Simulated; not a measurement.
## Levels of theory for Ga4AsN3 (ordering on zincblende)

All numbers come from an electronic-structure code. No magnetic order. The prototype was imposed, so other structures may be more stable.

Structure: Ga4AsN3 as one 8-atom ordering (P-4m2) on the zincblende lattice, at its r2SCAN minimum. Space group P-4m2 (No. 115), tetragonal; conventional cell a = 3.404 Å, c = 9.464 Å, 13.71 Å³ an atom. Around N lie 4 Ga at 1.99–2.01 Å; around Ga lie 4 N at 1.99 Å; around N lie 4 Ga at 1.99 Å; around Ga lie 2 N at 2.01 Å and 2 As at 2.33 Å; around As lie 4 Ga at 2.33 Å.

```cif
data_structure
_symmetry_space_group_name_H-M 'P-4m2'
_symmetry_Int_Tables_number 115
_cell_length_a 3.4037
_cell_length_b 3.4037
_cell_length_c 9.4641
_cell_angle_alpha 90.000
_cell_angle_beta 90.000
_cell_angle_gamma 90.000
_cell_volume 109.64
loop_
_atom_site_label
_atom_site_type_symbol
_atom_site_symmetry_multiplicity
_atom_site_Wyckoff_symbol
_atom_site_fract_x
_atom_site_fract_y
_atom_site_fract_z
_atom_site_occupancy
N1 N 2 e 0.00000 0.00000 0.21827 1
Ga1 Ga 2 g 0.00000 0.50000 0.10903 1
N2 N 1 b 0.50000 0.50000 0.00000 1
Ga2 Ga 2 g 0.00000 0.50000 0.66888 1
As1 As 1 c 0.50000 0.50000 0.50000 1
```

On this one geometry the levels give:
```
  level  k mesh             gap (eV)  kind  edges  least direct gap (eV)       rough cost
    PBE   8×8×4  none (overlap 0.56)     –      –                      –  50 core-seconds
PBE+SOC   8×8×4  none (overlap 0.55)     –      –                      –   4 core-minutes
 r2SCAN   8×8×4  none (overlap 0.51)     –      –                      –  70 core-seconds
```
All runs use a smearing of 0.02 eV.
Wave cutoffs: 420 eV, 500 eV (r2SCAN).
Points off the special ones are mesh points or PBE's searched band edges, reused at the other levels.
Costs come from shared machines and give only the order; PBE's includes the band path. The runs had 4 threads of Arm Neoverse V2, with other jobs on the host.

r2SCAN gives no gap: the lowest nominally empty band dips 0.51 eV below the top of the last filled one (its bottom at Γ, the top at X), so the cell is a metal or semimetal at this level. With PBE+SOC the bands overlap by 0.55 eV (counted from 1, band 82 peaks at X and band 83 bottoms out at M–Γ (0.90 of the way from M)): no gap.

No level opens a gap, but no hybrid is among them, and semilocal functionals can close a real gap.

Only the levels marked +SOC include spin-orbit coupling.
